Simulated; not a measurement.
Theory: DFT PBE, scalar-relativistic, plane waves, PAW. Cutoff 420 eV, Γ-centred meshes of about 0.25 Å⁻¹ or finer for metals and 0.3 Å⁻¹ for insulators (2π included), Gaussian smearing. No spin polarisation.

Temperature and zero-point effects are left out.

Two forms of B5C2 were relaxed alike.

1.

```yaml
crystal:
  lattice:
    - [4.09922, -2.76023, 0.00000]
    - [4.09922, 2.76023, 0.00000]
    - [-2.09369, 0.00000, 4.26885]
  atoms:
    - { symbol: B, position: [0.79429, 0.31557, 0.21353] }
    - { symbol: B, position: [0.68442, 0.20570, 0.78647] }
    - { symbol: B, position: [0.20570, 0.68442, 0.78647] }
    - { symbol: B, position: [0.31557, 0.79429, 0.21353] }
    - { symbol: B, position: [0.67079, 0.99345, 0.00637] }
    - { symbol: B, position: [0.32921, 0.00655, 0.99363] }
    - { symbol: B, position: [0.99345, 0.67079, 0.00637] }
    - { symbol: B, position: [0.00655, 0.32921, 0.99363] }
    - { symbol: B, position: [0.79042, 0.79042, 0.67679] }
    - { symbol: B, position: [0.20958, 0.20958, 0.32321] }
    - { symbol: C, position: [0.57905, 0.57905, 0.41845] }
    - { symbol: C, position: [0.42095, 0.42095, 0.58155] }
    - { symbol: C, position: [0.99944, 0.99944, 0.33844] }
    - { symbol: C, position: [0.00056, 0.00056, 0.66156] }
```

2.

```yaml
crystal:
  lattice:
    - [4.13750, -2.75676, 0.00000]
    - [4.13750, 2.75676, 0.00000]
    - [-2.44380, 0.00000, 4.34504]
  atoms:
    - { symbol: B, position: [0.79704, 0.32268, 0.20934] }
    - { symbol: B, position: [0.67732, 0.20296, 0.79066] }
    - { symbol: B, position: [0.20296, 0.67732, 0.79066] }
    - { symbol: B, position: [0.32268, 0.79704, 0.20934] }
    - { symbol: B, position: [0.66944, 0.99532, 0.00401] }
    - { symbol: B, position: [0.33056, 0.00468, 0.99599] }
    - { symbol: B, position: [0.99532, 0.66944, 0.00401] }
    - { symbol: B, position: [0.00468, 0.33056, 0.99599] }
    - { symbol: B, position: [0.99658, 0.99658, 0.33142] }
    - { symbol: B, position: [0.00342, 0.00342, 0.66858] }
    - { symbol: C, position: [0.60498, 0.60498, 0.41613] }
    - { symbol: C, position: [0.39502, 0.39502, 0.58387] }
    - { symbol: C, position: [0.80003, 0.80003, 0.69387] }
    - { symbol: C, position: [0.19997, 0.19997, 0.30613] }
```

Question: Which arrangement of the elements on these sites is preferred, and by what margin?

Answer: Cell 1 is lower, by 21 meV/atom. The two share one framework of sites and differ in which element sits where. Cell 1 has space group C2/m (No. 12), 6.9 Å³/atom and a gap of 2.53 eV on its mesh; cell 2 has space group C2/m (No. 12), 7.1 Å³/atom and a gap of 0.95 eV. Counting B atoms around C (those within 1.25 times the shortest such distance or 1.15 times the sum of covalent radii; a slash parts the counts of unlike sites), cell 1 has C 3/5 and cell 2 has C 2/5. Cell 1 holds B–B nets (shortest 1.64 Å) and C–C pairs (shortest 1.53 Å); cell 2 holds B–B bonds in all directions (shortest 1.65 Å) and C–C pairs (shortest 1.53 Å). Even the lower one lies +0.03 eV/atom against the reference forms of the elements (uncorrected), so neither is stable at this level. In cell 1, B on a site of symmetry 1 has 2 C at 1.60–1.69 Å and 4 B at 1.74–1.84 Å; B on a second site of symmetry 1 is surrounded by 5 B at 1.64–1.78 Å and 1 C at 1.81 Å; C on its first site has 3 B at 1.60–1.62 Å and 1 C at 1.78 Å; 2 more sites not described. In cell 2, B on a site of symmetry 1 is surrounded by 1 C at 1.59 Å, 4 B at 1.73–1.82 Å and 1 C at 1.77 Å; around B on a second site of symmetry 1 lie 5 B at 1.65–1.80 Å and 1 C at 1.69 Å; around C on its first site lie 1 C at 1.53 Å and 2 B at 1.59 Å; 2 more sites not described. Both come from trial cells of a structure search.

Kohn–Sham gaps at this level usually fall short of measured ones. With atoms moved at random, cell 1 and cell 2 came back.

Wall times, where recorded: PBE cell relaxation (2 runs, 14 atoms), 26 to 31 s each on one thread; PBE phonon run, 12 min on 3 threads. They ran on Intel Xeon 6975P-C (Granite Rapids). Launch command of the longest: `dft run input.yaml --threads 3 --pin off --max-ram 7680MiB --backend cpu --events-out ev --progress --plain --runs-dir out`. Each time covers all that its run computed. The hosts were shared, so the times are rough. The program was a development build.
